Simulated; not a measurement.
LaZn in the CsCl-type structure

**The experiment.** The Crystallography Open Database holds a cell as deposited of cubic LaZn (space group Pm-3m), temperature not stated (1963): a = 3.750 Å, 26.37 Å³/atom.

Computed with an electronic-structure code (plane waves, PAW, 420 eV cutoff): PBE, scalar-relativistic, no spin polarisation, Γ-centred 10×10×10 mesh, 0.05 eV Gaussian smearing. The datasets are the program's generated set soft_2.

```
CELL_PARAMETERS angstrom
3.76246 0.00000 0.00000
0.00000 3.76246 0.00000
0.00000 0.00000 3.76246
ATOMIC_POSITIONS crystal
La 0.00000 0.00000 0.00000
Zn 0.50000 0.50000 0.50000
```

The start was a prototype's sites filled with these elements; the Crystallography Open Database holds the compound in this structure.

The cell above was scaled in volume, its shape and atoms being fixed by the lattice's symmetry. Energies are counted from the cell above.

Cell and atoms are those of this level's equilibrium.

```csv
V (Å³/atom),ΔE (meV/atom),P from the stress (GPa)
25.166,12.91,2.98
25.566,6.66,2.08
26.098,1.61,1.00
26.631,0.00,0.01
27.163,1.49,-0.88
27.696,5.81,-1.69
28.495,17.00,-2.76
29.294,33.14,-3.68
```

Problem. Do the energies and the pressures agree? Compare −ΔE/ΔV between neighbouring points (1 meV/Å³ = 0.1602 GPa) with the mean of their pressures.

Solution. 
| interval (Å³/atom) | −ΔE/ΔV (GPa) | mean P (GPa) |
| --- | --- | --- |
| 25.17 to 25.57 | 2.5 | 2.5 |
| 25.57 to 26.10 | 1.5 | 1.5 |
| 26.10 to 26.63 | 0.5 | 0.5 |
| 26.63 to 27.16 | -0.4 | -0.4 |
| 27.16 to 27.70 | -1.3 | -1.3 |
| 27.70 to 28.50 | -2.2 | -2.2 |
| 28.50 to 29.29 | -3.2 | -3.2 |
They differ by 0.02 GPa at most.

Problem. What do the two routes give for V0, B0 and B0′?

Solution. A third-order Birch–Murnaghan fit of the energies: V0 = 26.63 Å³/atom, B0 = 47 GPa, B0′ = 4.0. A polynomial of P in ln V, with B = −dP/d ln V at P = 0: V0 = 26.64 Å³/atom, B0 = 47 GPa, B0′ = 4.0.

B0·V0 = 46.7 GPa × 26.63 Å³ = 7.77 eV/atom sets the scale: near the minimum ΔE ≈ ½ B0 V0 x², with x = V/V0 − 1, and a pressure of 0.5 GPa squeezes the volume by about 1 %. At the ends of the curve: x = −5.5 % predicts 11.8 meV/atom and the run gives 12.9; x = +10.0 % predicts 38.8 meV/atom and the run gives 33.1. The lopsidedness is anharmonic: atoms resist being pushed together more than being pulled apart.

**Comparison.** The computed cell (3.762 Å, 26.63 Å³/atom) differs from the database's by +1.0 % in volume, about +0.3 % in length. PBE usually overestimates volumes by a few per cent. The static lattice also lacks zero-point motion and thermal expansion, roughly 1.0 to 2.5 % in volume at 300 K (room temperature assumed) by Grüneisen's rule, γ·3k_BT/(B0·V0) with γ of 1 to 2.5, so its own overestimate is larger than the figure.

Spin–orbit coupling, which matters for such heavy elements, is left out. The run is a metal.

The equation of state describes a fairly soft metal: both routes give a bulk modulus of 47 GPa, between those of elemental lanthanum, which is softer, and zinc, which is stiffer. This fits metallic bonding through La 5d and 6s states mixed with Zn 4s and 4p, probably with some charge shifted towards the more electronegative zinc. The filled Zn 3d shell should add little to cohesion.

Under compression, the rising kinetic energy of the valence electrons and the overlap of closed shells, including La 5p, stiffen the lattice. Under expansion the orbital overlap fades and the restoring force grows ever more slowly, which is why the pressure curve flattens towards large volumes. B0′ = 4.0 is ordinary for a metal and gives no hint of an electronic transition in the range sampled.

The match between energies and stresses supports the numerical soundness of the curve, not the accuracy of the functional. Since only uniform volume changes were tested, resistance to shear and stability against competing La–Zn phases remain open.

Time and hardware: 8 of the runs behind this (PBE single point; inputs of 2 atoms) needed 1.9 to 12 s of wall time each (median 2 s), on 2 threads of Arm Neoverse V1. Launch command: `dft run input.yaml --threads 2 --pin off --max-ram 2662MiB --backend cpu --events-out ev --progress --plain --runs-dir out`. The hosts were shared, and the program was a development build.
